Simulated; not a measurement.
Molecular dynamics on a 2×2×2 supercell (24 atoms) of TiTe₂ (fluorite), relaxed with r2SCAN. Forces come from PBEsol in a plane-wave code: Langevin thermostat and barostat (NPT), 100 K, steps of 1.5 fs. Computed, non-magnetic; the trajectory is short and the cell small, so nothing here is a converged average. The structure comes from a prototype and may be hypothetical.

```yaml
crystal:
  lattice:
    - [0.0, 6.8802454798, 6.8802454798]
    - [6.8802454798, 0.0, 6.8802454798]
    - [6.8802454798, 6.8802454798, 0.0]
  atoms:
    - { symbol: Ti, position: [0.0, 0.0, 0.0] }
    - { symbol: Te, position: [0.125, 0.125, 0.125] }
    - { symbol: Te, position: [0.375, 0.375, 0.375] }
    - { symbol: Ti, position: [0.0, 0.0, 0.5] }
    - { symbol: Te, position: [0.125, 0.125, 0.625] }
    - { symbol: Te, position: [0.375, 0.375, 0.875] }
    - { symbol: Ti, position: [0.0, 0.5, 0.0] }
    - { symbol: Te, position: [0.125, 0.625, 0.125] }
    - { symbol: Te, position: [0.375, 0.875, 0.375] }
    - { symbol: Ti, position: [0.0, 0.5, 0.5] }
    - { symbol: Te, position: [0.125, 0.625, 0.625] }
    - { symbol: Te, position: [0.375, 0.875, 0.875] }
    - { symbol: Ti, position: [0.5, 0.0, 0.0] }
    - { symbol: Te, position: [0.625, 0.125, 0.125] }
    - { symbol: Te, position: [0.875, 0.375, 0.375] }
    - { symbol: Ti, position: [0.5, 0.0, 0.5] }
    - { symbol: Te, position: [0.625, 0.125, 0.625] }
    - { symbol: Te, position: [0.875, 0.375, 0.875] }
    - { symbol: Ti, position: [0.5, 0.5, 0.0] }
    - { symbol: Te, position: [0.625, 0.625, 0.125] }
    - { symbol: Te, position: [0.875, 0.875, 0.375] }
    - { symbol: Ti, position: [0.5, 0.5, 0.5] }
    - { symbol: Te, position: [0.625, 0.625, 0.625] }
    - { symbol: Te, position: [0.875, 0.875, 0.875] }
kpoints:
  mp_grid: { grid: [2, 2, 2] }
hamiltonian:
  xc: pbesol
scf:
  occupations: { method: fermi_dirac, width: 0.02 }
md:
  ensemble: npt_langevin
  temperature: 100
  timestep: 1.5
  n_steps: 40
  initial_velocities: maxwell_boltzmann
  seed: 9479
```

Command: `dft run input.yaml --threads 4 --pin off --max-ram 3686MiB --backend cpu --events-out ev --progress --plain --runs-dir out`. It ended after 7.6 min on 4 threads of Intel(R) Xeon(R) Processor @ 2.50GHz (Skylake/Cascade Lake), with other jobs on the host, load about 0.8 per core; peak host memory 3 GiB.

```csv
step,t (fs),T (K),free energy F from step 0 (meV/atom),kinetic energy (meV/atom),pressure (GPa),volume (Å³/atom),largest force (eV/Å)
0,0,96,0.0,12.4,-2.01,27.14,0.00
1,1.5,93,-0.1,12.0,-2.00,27.13,0.01
2,3,91,-0.3,11.8,-1.95,27.11,0.03
3,4.5,89,-0.7,11.6,-1.87,27.08,0.04
4,6,89,-1.2,11.5,-1.76,27.03,0.06
5,7.5,89,-1.8,11.5,-1.62,26.98,0.07
6,9,93,-2.5,12.0,-1.45,26.91,0.09
7,10.5,104,-3.1,13.5,-1.27,26.83,0.10
8,12,102,-3.6,13.2,-1.07,26.76,0.12
9,13.5,106,-4.1,13.7,-0.85,26.67,0.14
10,15,104,-4.5,13.4,-0.60,26.57,0.16
11,16.5,105,-4.7,13.6,-0.35,26.48,0.17
12,18,105,-4.8,13.6,-0.10,26.38,0.19
13,19.5,111,-4.7,14.3,0.13,26.30,0.21
```

The temperature starts at 96 K, is lowest at step 5 (89 K, 7.5 fs) and ends at 111 K. The job's limit cut the run after 13 of 40 steps.

Positions (Å) and forces (eV/Å) at step 13:
```
cell (Å): 0.000 6.808 6.808; 6.808 0.000 6.808; 6.808 6.808 0.000
Ti  -0.002  -0.007  -0.015     0.003   0.036   0.066
Te   1.691   1.705   1.700     0.004  -0.008   0.035
Te   5.108   5.132   5.096     0.042  -0.061  -0.024
Ti   3.424   3.364  -0.001     0.027  -0.002   0.034
Te   5.108   5.111   1.684    -0.035  -0.121  -0.002
Te   8.502   8.541   5.127    -0.020  -0.176  -0.109
Ti   3.394  -0.022   3.376    -0.035   0.006   0.037
Te   5.126   1.711   5.086    -0.117  -0.034   0.068
Te   8.521   5.132   8.525    -0.054  -0.048   0.011
Ti   6.791   3.422   3.399    -0.020   0.111   0.036
Te   8.495   5.073   5.127     0.032   0.069  -0.045
Te  11.919   8.507   8.514     0.068   0.004  -0.048
Ti  -0.002   3.423   3.387    -0.034   0.118   0.013
Te   1.730   5.106   5.125    -0.034   0.024  -0.065
Te   5.086   8.482   8.524     0.077   0.053  -0.067
Ti   3.401   6.821   3.416    -0.014   0.069   0.069
Te   5.095   8.512   5.096     0.019   0.068   0.051
Te   8.504  11.898   8.519    -0.004   0.052  -0.019
Ti   3.392   3.354   6.766     0.054   0.013   0.048
Te   5.095   5.107   8.502     0.035  -0.061  -0.022
Te   8.478   8.508  11.931     0.095  -0.087  -0.124
Ti   6.830   6.790   6.819     0.020   0.015   0.073
Te   8.542   8.520   8.515    -0.097  -0.007  -0.009
Te  11.913  11.927  11.909    -0.011  -0.034  -0.008
```
